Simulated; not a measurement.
Method: DFT PBE, scalar-relativistic, plane waves, PAW. Settings: cutoff 420 eV, Γ-centred meshes spaced at most about 0.3 Å⁻¹, and about 0.25 Å⁻¹ or finer for metals (2π included), Gaussian smearing. No spin polarisation.

Each guess is relaxed in cell and atoms at zero pressure, on a coarse mesh first where it starts far from rest and then on a converged one. The steps can't lower the symmetry of the start, but it can rise. Energies are static (0 K, no zero-point motion).

Two unrelaxed guesses for InS4:

A.

```
CELL_PARAMETERS angstrom
4.94683 0.00000 0.00000
0.00000 4.94683 0.00000
0.00000 0.00000 4.94683
ATOMIC_POSITIONS crystal
In 0.50000 0.50000 0.50000
S 0.50000 0.00000 0.00000
S 0.00000 0.50000 0.00000
S 0.00000 0.00000 0.50000
S 0.00000 0.00000 0.00000
```

B.

```
CELL_PARAMETERS angstrom
0.00000 4.03293 4.03293
4.03293 0.00000 4.03293
4.03293 4.03293 0.00000
ATOMIC_POSITIONS crystal
In 0.75000 0.75000 0.75000
S 0.60078 0.60078 0.60078
S 0.60078 0.60078 0.19765
S 0.60078 0.19765 0.60078
S 0.19765 0.60078 0.60078
```

Task: Which guess leads to the lower structure, and by how much?

Result: A ends lower, by 0.42 eV/atom. A: Pm-3m at 24.2 Å³/atom → Pm-3m at 20.0 Å³/atom; B: F-43m at 26.2 Å³/atom → F-43m at 42.9 Å³/atom. Counting S atoms around In (those within 1.25 times the shortest such distance or 1.15 times the sum of covalent radii; a plus sign parts nearer from farther groups; the shortest distance is added where it is long for a bond), the end of A has In 12+8 from 3.3 Å and the end of B has In 4. The end of A holds S–S bonds in all directions (shortest 2.32 Å); in the end of B the shortest S–S distance is 2.63 Å, near bonding range too. End of A. Conventional cell: a = 4.639 Å. Around In lie 12 S at 3.28 Å and 8 S at 4.02 Å; around S on a site of symmetry 4/mmm lie 2 S at 2.32 Å, 4 In at 3.28 Å and 8 S at 3.28 Å; S on a site of symmetry m-3m has 6 S at 2.32 Å. End of B. Conventional cell: a = 9.499 Å. In is surrounded by 4 S at 2.50 Å; around S lie 1 In at 2.50 Å and 3 S at 2.63 Å.

Ends held by symmetry can be saddle points. Neither end is the lowest form computed: that has space group I4/m (No. 87) and lies 240 meV/atom below the better end. Even the lowest of the cells shown lies +0.39 eV/atom against the elements. In Pm-3m, F-43m an odd number of electrons in the primitive cell allows no gap without spin; a larger cell or a magnetic state could open one. Some types were kept out of the candidates beforehand, so the set may lack a known form.
